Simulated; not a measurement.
**What a trial cell of LiBe relaxes into**

All numbers below come from DFT PBE, scalar-relativistic, plane waves, PAW. Cutoff 420 eV, Γ-centred k mesh, Gaussian smearing, no spin polarisation in the final step.

LiBe was placed on the caesium chloride structure type (Pm-3m, No. 221), with Li in place of Cs, Be in place of Cl, at a guessed volume.

```
CELL_PARAMETERS angstrom
2.85189 0.00000 0.00000
0.00000 2.85189 0.00000
0.00000 0.00000 2.85189
ATOMIC_POSITIONS crystal
Li 0.00000 0.00000 0.00000
Be 0.50000 0.50000 0.50000
```

Cell and atoms relax at zero pressure; the relaxation can't lower the symmetry of the start.

Formation energies are uncorrected and refer to the elements' standard structures at the same level.

(1) Which crystal results?

(2) What are its volume, energy, density and gap?

Answers

(1) It keeps Pm-3m (No. 221). The result has the caesium chloride structure. Conventional cell: a = 2.816 Å. Li is coordinated by 8 Be at 2.44 Å and 6 Li at 2.82 Å; Be is coordinated by 8 Li at 2.44 Å and 6 Be at 2.82 Å.

Space group Pm-3m (No. 221). a = 2.816 Å, b = 2.816 Å, c = 2.816 Å, α = 90.00°, β = 90.00°, γ = 90.00°
| atom | site | symmetry | x | y | z |
| --- | --- | --- | --- | --- | --- |
| Li | 1a | m-3m | 0.0000 | 0.0000 | 0.0000 |
| Be | 1b | m-3m | 0.5000 | 0.5000 | 0.5000 |

(2) The volume per atom is 11.17 Å³. The density is 1.19 g/cm³, the energy over the elements is 0.37 eV/atom and the gap on the 20×20×20 mesh is 0 eV (a metal).

The final run used a 20×20×20 mesh on its 2-atom cell and 0.10 eV smearing. The k mesh leaves about 4 meV/atom of noise in metals. A later test with randomly moved atoms lowered the energy by 206 meV/atom on a coarse mesh, so it isn't stable against such moves and is likely a saddle point held by symmetry.

Cost: 7 of the runs behind this took 0.49 s to 4.2 min of wall time each (median 4 s), on one thread of Arm Neoverse V1 (where recorded). For example: PBE single point (2 runs), 0.49 to 2.7 s each; PBE cell relaxation (3 runs), 13 s to 4.2 min each. Launch command of the longest: `dft run input.yaml --threads 1 --pin off --max-ram 2560MiB --backend cpu --events-out ev --progress --plain --runs-dir out`. This isn't a like-for-like benchmark. Some hosts were shared with other jobs. The program was a development build.
